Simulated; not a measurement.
## Two states of VF$_{2}$

```
V F
1.0
     4.97429    0.00000    0.00000
     0.00000    4.97429    0.00000
     0.00000    0.00000    3.26986
V F
2 4
Direct
  0.00000 0.00000 0.00000
  0.50000 0.50000 0.50000
  0.30400 0.30400 0.00000
  0.69600 0.69600 0.00000
  0.80400 0.19600 0.50000
  0.19600 0.80400 0.50000
```

Single point with PBE, with U_eff = 4.42 eV on V d (all-electron-ortho-atomic projectors). Cutoff 420 eV, PAW datasets, 5×5×7 Γ-centred k mesh, fermi-dirac filling (width 0.0138 eV).

State A: V1 up, V2 up (collinear spin). State B: V1 up, V2 down (collinear spin).

Which state is lower, and how do they differ?

They are level within 1 meV an atom.

| state | free energy (meV/atom) | largest moment in a small sphere (μB) | net moment (μB/cell) | gap on mesh (eV) | pressure (GPa) | largest force (eV/Å) |
| --- | --- | --- | --- | --- | --- | --- |
| A | 0.5 | 2.33 | 6.00 | 2.68 | -0.3 | 0.04 |
| B | 0.0 | 2.32 | 0.00 | 3.58 | -0.4 | 0.04 |

Origin: a known structure type with other elements, at an estimated volume, so it need not be a known compound. Caveats: an odd or shifted mesh can miss the band edges, so this level's true gap may be smaller.

Cost: of two timed runs behind this (inputs of 6 atoms), the shorter needed 48 s of wall time and the longer 56 s, on one thread (processor not recorded). The program was a development build.
